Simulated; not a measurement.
Method: DFT PBE, scalar-relativistic, plane waves, PAW. All cells share a 420 eV cutoff and Γ-centred k meshes spaced at most about 0.3 Å⁻¹ (2π included). No spin polarisation.

Temperature and zero-point effects are left out.

Two forms of Rb₂PtC₂ were relaxed alike.

1.

```cif
data_structure
_symmetry_space_group_name_H-M 'Immm'
_symmetry_Int_Tables_number 71
_cell_length_a 4.1568
_cell_length_b 5.7594
_cell_length_c 10.2056
_cell_angle_alpha 90.000
_cell_angle_beta 90.000
_cell_angle_gamma 90.000
_cell_volume 244.33
loop_
_atom_site_label
_atom_site_type_symbol
_atom_site_symmetry_multiplicity
_atom_site_Wyckoff_symbol
_atom_site_fract_x
_atom_site_fract_y
_atom_site_fract_z
_atom_site_occupancy
Rb1 Rb 4 i 0.50000 0.50000 0.82340 1
Pt1 Pt 2 a 0.00000 0.00000 0.00000 1
C1 C 4 j 0.50000 0.00000 0.93512 1
```

2.

```cif
data_structure
_symmetry_space_group_name_H-M 'P-3m1'
_symmetry_Int_Tables_number 164
_cell_length_a 5.4724
_cell_length_b 5.4724
_cell_length_c 5.2369
_cell_angle_alpha 90.000
_cell_angle_beta 90.000
_cell_angle_gamma 120.000
_cell_volume 135.82
loop_
_atom_site_label
_atom_site_type_symbol
_atom_site_symmetry_multiplicity
_atom_site_Wyckoff_symbol
_atom_site_fract_x
_atom_site_fract_y
_atom_site_fract_z
_atom_site_occupancy
Rb1 Rb 2 d 0.33333 0.66667 0.77491 1
Pt1 Pt 1 b 0.00000 0.00000 0.50000 1
C1 C 2 c 0.00000 0.00000 0.87826 1
```

Question: Which would you expect to be lower, and how large is the difference?

Answer: Cell 2 is lower, by 0.43 eV/atom. Cell 1 has space group Immm (No. 71), 24.4 Å³/atom and a gap of 0.10 eV on its mesh; cell 2 has space group P-3m1 (No. 164), 27.2 Å³/atom and a gap of 1.08 eV. Counting C atoms around Pt and Rb (those within 1.25 times the shortest such distance or 1.15 times the sum of covalent radii, 1.27 where that leaves under three; a plus sign parts nearer from farther groups), cell 1 has Rb 4+2, Pt 4 and cell 2 has Rb 3+3, Pt 2. Cell 1 and cell 2 both hold C–C pairs. The lower one is the more open, so pressure narrows the difference. In cell 1, Rb has 2 C at 3.10 Å, 1 Pt at 3.30 Å, 2 C at 3.36 Å, 1 Rb at 3.60 Å and 2 C at 3.79 Å; Pt is surrounded by 4 C at 2.18 Å and 2 Rb at 3.30 Å; around C lie 1 C at 1.32 Å, 2 Pt at 2.18 Å, 2 Rb at 3.10 Å and 2 Rb at 3.36 Å. In cell 2, Rb has 3 C at 3.21 Å, 3 Pt at 3.47 Å, 3 C at 3.64 Å and 3 Rb at 3.94 Å; around Pt lie 2 C at 1.98 Å, 2 C at 3.26 Å and 6 Rb at 3.47 Å; around C lie 1 C at 1.28 Å, 1 Pt at 1.98 Å, 3 Rb at 3.21 Å, 1 Pt at 3.26 Å and 3 Rb at 3.64 Å. Origin: cell 1, invented; cell 2, reached from a cell as deposited in COD, among other starts.

These runs have no spin–orbit coupling, which can matter for Pt. Kohn–Sham gaps at this level usually fall short of measured ones. Cells relaxed within their symmetry can be saddle points.
